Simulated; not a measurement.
An input:

```yaml
crystal:
  lattice:
    - [2.8770055686, 0.0, 0.0]
    - [-1.4385027843, 2.4915599092, 0.0]
    - [0.0, 0.0, 10.6333320633]
  atoms:
    - { symbol: Nb, position: [0.0, 1.0, 0.0] }
    - { symbol: Nb, position: [0.0, 1.0, 0.5] }
    - { symbol: Nb, position: [0.3333333333, 0.6666666667, 0.25] }
    - { symbol: Nb, position: [0.6666666667, 0.3333333333, 0.75] }
hamiltonian:
  xc: lda
  pseudopotentials:
    kind: paw
    paw:
      Nb: "pseudopotentials/Nb.paw"
basis:
  ecutwfc: 420
  fft_grid_basis: typed
kpoints:
  mp_grid: { grid: [15, 15, 4], shift: [0, 0, 0] }
magnetization:
  spin_polarized: false
scf:
  occupations: { method: fermi_dirac, width: 0.1 }
  lower_state_search: "off"
output:
  stress: true
```

Terminal output

```
Warning: the record states the generating functional pbe (its physics header spells it `PBE`), which answers neither for hamiltonian.xc's functional nor for the lda family's — results may be inconsistent (PPs are generated against a specific XC)
Engine: dft, x86_64-unknown-linux-gnu
Pseudopotentials: kind: paw
Pseudopotential: Nb, paw, valence charge 13, recommended cutoff 420 eV (normal) 
Functional definition: SPW92
  exchange = slater_x
  correlation = pw_c
Crystal: 4 atoms, lattice volume = 76.222 Å³
Basis set: ecut = 420 eV, 1475 PW (Γ)
Bands: 32, of which v1, the nominal top of the filled ones, is band 26 counted from 1 (25 counted from 0)
Symmetry: 24 space group operations
Space group: P63/mmc (ITA 194), of the structure as read, at distance tolerance 4.2e-5 Å
k-points: 81 of 900
Non-local potential: Nb, projectors of the file, l = 0: 3, l = 1: 2, l = 2: 2, l = 3: 1
PAW form: soft (Blöchl's): semilocal exchange-correlation on the pseudo side does not see the compensation charge
PAW frozen core: Nb, regenerated for the run's functional, and the local potential with it (the file was generated under x = pbe(κ = 0.804, μ = 0.2195149727645171), c = pbe(β = 0.06672455060314922))
PAW one-centre angular grid: Nb, 590 points (default); XC on 64 Gauss nodes
Initial density: superposition of atomic densities (neutral atoms: chi_scale 0, normalization atom), corrected by the library's trained network
Initial wavefunctions: pseudopotential atomic-orbital guess
Functional: x = slater, c = lda
SCF iter   1: F=—  HF=-17769.006876 eV  |F-HF|=—  |Δ(HF+E_count)|=         —  Δρ=6.88e-3  dr2=3.06e-2  ethr=1.77e-3  ⟨swp⟩=5.4  Hψ=21855  notcnv=0  defer=31
automatic band count: the SCF goes on with 38 bands, as 32 were too few: the levels above may hold too much charge
SCF iter   2: F=—  HF=-17769.003046 eV  |F-HF|=—  |Δ(HF+E_count)|=   3.83e-3  Δρ=3.83e-3  dr2=9.02e-3  ethr=5.89e-5  ⟨swp⟩=1.0  Hψ=3726  notcnv=0  defer=44
SCF iter   3: F=—  HF=-17769.001692 eV  |F-HF|=—  |Δ(HF+E_count)|=   1.35e-3  Δρ=4.72e-4  dr2=1.58e-4  ethr=1.74e-5  ⟨swp⟩=1.7  Hψ=3986  notcnv=0  defer=44
SCF iter   4: F=—  HF=-17769.001658 eV  |F-HF|=—  |Δ(HF+E_count)|=   3.40e-5  Δρ=6.49e-5  dr2=2.48e-6  ethr=3.04e-7  ⟨swp⟩=2.1  Hψ=4362  notcnv=0  defer=44
SCF iter   5: F=—  HF=-17769.001659 eV  |F-HF|=—  |Δ(HF+E_count)|=   5.11e-7  Δρ=1.41e-5  dr2=1.24e-7  ethr=4.77e-9  ⟨swp⟩=2.4  Hψ=4533  notcnv=0  defer=44
SCF iter   6: F=-17769.001659 eV  HF=-17769.001659 eV  |F-HF|=2.80e-9  |Δ(HF+E_count)|=   1.87e-8  Δρ=3.13e-6  dr2=7.75e-9  ethr=1.92e-10  ⟨swp⟩=3.5  Hψ=7892  notcnv=0
SCF 1 converged in 6 iterations: F = -17769.001659 eV  dr2 = 7.75e-9
SCF converged after 6 iterations
Free energy (F): -17769.001659 eV
Harris-Foulkes:  -17769.001659 eV  (|F-HF|=2.80e-9)
Internal energy: -17768.818431 eV  (E = F + TS)
E sigma→0 (E₀):  -17768.910045 eV
Entropy (-TS):   -0.183228 eV (-45.807 meV/atom)
Fermi energy:    16.696612 eV
--- Per-component energies (eV) ---
  E_band       = -339.641200
  E_kinetic    = 1575.522843
  E_local      = -2955.127211  (includes V_loc(G=0)·N_el)
  E_nonlocal   = 498.267941
  E_hartree    = 916.311623
  E_xc         = -694.934542
  E_vxc        = -846.876893  (∫ρ·V_xc dr)
  E_paw        = -11860.442682  (= ΣΔE_a)
  E_vpaw       = -444.052176  (= ΣTr[D̂ρ^β])
  E_aug_tail   = 0.000022  (compensation charges beyond the density's cutoff)
  E_ewald      = -5250.119203
  E_core_change = 1.702777  (= ΣΔE_core)
  E_smearing   = -0.183228  (= −TS)
  E_closure    = 0.000000  (closes the sum)
  Σ components = -17769.001659   (vs F -17769.001659, Δ=0.00e0)
--- Stress (GPa, compression-positive) ---
      -12.396080       0.000000       0.000000
        0.000000     -12.396080       0.000000
        0.000000       0.000000     -11.223581
  P = ⅓ Tr σ = -12.0052 GPa (-120.052 kbar)
```

The run behind this (4 atoms in its input) needed 2.8 s on 2 threads (processor not recorded). The program was a development build.
